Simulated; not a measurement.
# In2PtSe5 (P3m1) at 2 levels of theory

One geometry, relaxed with PBE; plane waves with PAW potentials, scalar-relativistic. No spin polarisation. Gaps are the least over mesh and band path; pressure is positive in compression.

```
CELL_PARAMETERS angstrom
3.94491 0.00000 0.00000
-1.97246 3.41639 0.00000
0.00000 0.00000 16.60354
ATOMIC_POSITIONS crystal
In 0.33333 0.66667 0.63586
In 0.66667 0.33333 0.37909
Pt 0.00000 0.00000 0.00998
Se 0.66667 0.33333 0.93758
Se 0.33333 0.66667 0.08262
Se 0.00000 0.00000 0.71563
Se 0.33333 0.66667 0.48244
Se 0.00000 0.00000 0.29480
```

```csv
level,cutoff (eV),k mesh,gap (eV),pressure (GPa)
PBE,420,12×12×2,0.85,0.0
```

Q: What comes out on the same cell with PBEsol?

A:
```json
{"level": "PBEsol", "cutoff (eV)": "420", "k mesh": "12×12×2", "gap (eV)": "0.79", "pressure (GPa)": "-2.9"}
```

Spin-orbit coupling matters for the bands of heavy elements and is left out. The cell holds layers, chains or molecules and no dispersion correction was added, so their binding is poorly described.

The cell was found from a proposed guess, not taken from experiment.

Wall times with 8 atoms in the input, where recorded: PBE cell relaxation (2 runs), 16 s to 4.6 min each; PBEsol single point, 3.5 min; PBE single point, 3.6 min. They ran on one thread of Intel Xeon 6975P-C (Granite Rapids). Each time covers all that its run computed. The hosts were shared with other jobs. The program was a development build.
